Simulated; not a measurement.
All numbers below come from an electronic-structure code, DFT PBE, scalar-relativistic, plane waves, PAW. Settings: cutoff 420 eV, Γ-centred meshes spaced at most about 0.3 Å⁻¹, and about 0.25 Å⁻¹ or finer for metals (2π included), Gaussian smearing. No spin polarisation.

Temperature and zero-point effects are left out.

Problem. Order these relaxed structures of Na2Te2H by energy, lowest first, with the energy over the lowest of them.
1.

```
CELL_PARAMETERS angstrom
-2.23440 2.23440 7.58474
2.23440 -2.23440 7.58474
2.23440 2.23440 -7.58474
ATOMIC_POSITIONS crystal
Na 0.34447 0.34447 0.00000
Na 0.65553 0.65553 0.00000
Te 0.12857 0.12857 0.00000
Te 0.87143 0.87143 0.00000
H 0.00000 0.00000 0.00000
```

2.

```
CELL_PARAMETERS angstrom
5.96506 -3.26750 0.00000
5.96506 3.26750 0.00000
-0.49214 0.00000 6.58320
ATOMIC_POSITIONS crystal
Na 0.13712 0.61670 0.38618
Na 0.38330 0.86288 0.11382
Na 0.86288 0.38330 0.61382
Na 0.61670 0.13712 0.88618
Te 0.89942 0.36948 0.10858
Te 0.63052 0.10058 0.39142
Te 0.10058 0.63052 0.89142
Te 0.36948 0.89942 0.60858
H 0.69922 0.30078 0.25000
H 0.30078 0.69922 0.75000
```

3.

```
CELL_PARAMETERS angstrom
-2.79510 2.79510 4.02429
2.79510 -2.79510 4.02429
2.79510 2.79510 -4.02429
ATOMIC_POSITIONS crystal
Na 0.28035 0.78035 0.50000
Na 0.78035 0.28035 0.50000
Te 0.54571 0.54571 0.00000
Te 0.99597 0.99597 0.00000
H 0.21242 0.21242 0.00000
```

Solution. 2 (0 meV/atom), 3 (61 meV/atom), 1 (109 meV/atom). Forms: cell 2 C2/c; cell 3 I4mm; cell 1 I4/mmm. Counting Na or Te atoms around H (for each partner element, those within 1.25 times its shortest distance or 1.15 times the sum of covalent radii, where it is the nearest in units of that sum or under 1.3): cell 2 has H 2; cell 3 has H 1; cell 1 has H 2. All come from invented guesses. The lowest form computed isn't among them: it has space group P-1 (No. 2), 27.1 Å³/atom and lies 50 meV/atom below the best shown.

These runs have no spin–orbit coupling, which can matter for Te. In I4mm, I4/mmm an odd number of electrons in the primitive cell allows no gap without spin; a larger cell or a magnetic state could open one. With hydrogen, zero-point motion can shift such differences by 10 meV/atom or more. Cells relaxed within their symmetry can be saddle points. Some types were kept out of the candidates beforehand, so the set may lack a known form.
